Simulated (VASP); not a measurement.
# Cd: self-consistent run

Cd, I4/mmm (no. 139), 1 atom in the cell. PBE; PAW potentials Cd (PBE set).

What the run is for: stress.

## Input

INCAR:
```
SYSTEM = Cd
GGA = PE
ISMEAR = 1
SIGMA = 0.05
LWAVE = .FALSE.
LCHARG = .FALSE.
ISIF = 2
PREC = Accurate
LASPH = .TRUE.
LREAL = .FALSE.
ALGO = Normal
EDIFF = 1E-8
NELM = 120
GGA_COMPAT = .FALSE.
ENCUT = 720
NBANDS = 24
```

KPOINTS:
```
Automatic mesh
0
Gamma
  20 20 20
  0 0 0
```

POSCAR:
```
Cd
1.0
    0.0000000000      2.2181497500      2.1959682525
    2.2181497500      0.0000000000      2.1959682525
    2.2181497500      2.2181497500      0.0000000000
Cd
1
Direct
    0.0000000000      0.0000000000      0.0000000000
```

Commands:
```
cat potpaw_PBE.64/Cd/POTCAR > POTCAR
mpirun -np 1 vasp_std > vasp.out
```

## Result

- Pressure (GPa): 2.91
- Gap on the mesh (eV): 0.000
- Fermi level (eV): 2.939

VASP 6.6.1 took 365 s on 1 core (AMD EPYC 9R14 (Zen 4)), a shared host.
